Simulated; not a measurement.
Level of theory: DFT PBE, scalar-relativistic, plane waves, PAW. Settings: cutoff 420 eV, Γ-centred meshes spaced at most about 0.3 Å⁻¹, and about 0.25 Å⁻¹ or finer for metals (2π included), Gaussian smearing. Spin is collinear in cells that carry moments; the others ran without spin or lost their moments.

Each guess is relaxed in cell and atoms at zero pressure, on a coarse mesh first where it starts far from rest and then on a converged one. The steps can't lower the symmetry of the start, but it can rise. Energies are static (0 K, no zero-point motion).

Two unrelaxed guesses for HfNbF3:

Guess 1.

```
CELL_PARAMETERS angstrom
2.22623 1.28531 4.32882
-2.22623 1.28531 4.32882
0.00000 -2.57063 4.32882
ATOMIC_POSITIONS crystal
Hf 0.50000 0.50000 0.50000
Nb 0.00000 0.00000 0.00000
F 0.50000 0.50000 0.00000
F 0.00000 0.50000 0.50000
F 0.50000 0.00000 0.50000
```

Guess 2.

```
CELL_PARAMETERS angstrom
4.49520 0.00000 0.00000
-2.24760 3.89296 0.00000
0.00000 0.00000 4.58505
ATOMIC_POSITIONS crystal
Hf 0.00000 0.00000 0.50000
Nb 0.00000 0.00000 0.00000
F 0.50000 0.00000 0.50000
F 0.00000 0.50000 0.50000
F 0.50000 0.50000 0.50000
```

Question: Which guess leads to the lower structure, and by how much?

Answer: Guess 1 ends lower, by 0.49 eV/atom. Guess 1: R-3m at 14.9 Å³/atom → R-3m at 13.5 Å³/atom; Guess 2: P6/mmm at 16.0 Å³/atom → P6/mmm at 20.3 Å³/atom. Counting F atoms around Hf and Nb (those within 1.25 times the shortest such distance or 1.15 times the sum of covalent radii, 1.27 where that leaves under three; the shortest distance is added where it exceeds 1.18 times the sum of covalent radii), the end of guess 1 has Hf 6, Nb 6 and the end of guess 2 has Hf 6, Nb 12 from 3.7 Å. End of guess 1. Conventional cell: a = 4.680 Å, c = 10.709 Å. Hf has 6 F at 2.24 Å and 6 Nb at 3.24 Å; Nb is surrounded by 6 F at 2.34 Å and 6 Hf at 3.24 Å; F has 2 Hf at 2.24 Å, 2 Nb at 2.34 Å and 4 F at 2.34 Å. End of guess 2. Conventional cell: a = 4.390 Å, c = 6.080 Å. Hf is surrounded by 6 F at 2.20 Å and 2 Nb at 3.04 Å; Nb has 2 Hf at 3.04 Å; around F lie 4 F at 2.20 Å and 2 Hf at 2.20 Å.

Ends held by symmetry can be saddle points. Neither end is the lowest form computed: that has space group Amm2 (No. 38) and lies 0.48 eV/atom below the better end. These runs have no spin–orbit coupling, which can matter for Hf. A magnetic state wasn't ruled out in cells without spin, among them R-3m. The magnetic state reached may not be the lowest. Some structure types and database cells were kept out of the candidates from the start, so a known form may be missing.
